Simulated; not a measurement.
Input and command of a plane-wave DFT calculation:

```yaml
crystal:
  lattice:
    - [5.0608735453, 0.0, 0.0]
    - [-2.5304367726, 4.3828450556, 0.0]
    - [0.0, 0.0, 5.9341785522]
  atoms:
    - { symbol: Li, position: [0.0, 0.0, 0.0] }
    - { symbol: Li, position: [0.0, 0.0, 0.5] }
    - { symbol: Sc, position: [0.3333333333, 0.6666666667, 0.75] }
    - { symbol: Sc, position: [0.6666666667, 0.3333333333, 0.25] }
    - { symbol: In, position: [0.3333333333, 0.6666666667, 0.25] }
    - { symbol: In, position: [0.6666666667, 0.3333333333, 0.75] }
basis:
  ecutwfc: 420
kpoints:
  mp_grid: { grid: [12, 12, 6] }
hamiltonian:
  xc: pbe
scf:
  occupations: { method: gaussian, width: 0.1 }
output:
  forces: true
  stress: true
  eigenvalues: true
relax:
  adjacent_minimum: "off"
  f_tol: 0.01
  max_steps: 80
  cell: { stress_tol: 0.05 }
```

```bash
dft run input.yaml --threads 1 --pin off --max-ram 2560MiB --backend cpu --events-out ev --progress --plain --runs-dir out
```

Processor: Arm Neoverse V1, 1 thread, on a host shared with other jobs.

Task: How long does it run, and how much memory does it take?

Result: About 86 s on 1 thread of Arm Neoverse V1, with other jobs on the host, peak memory 0.56 GiB. It solves 33 bands at 76 k points (the mesh reduced by symmetry) with about 2557 plane waves (on the last cell), in 26 SCF iterations over 4 ionic steps.
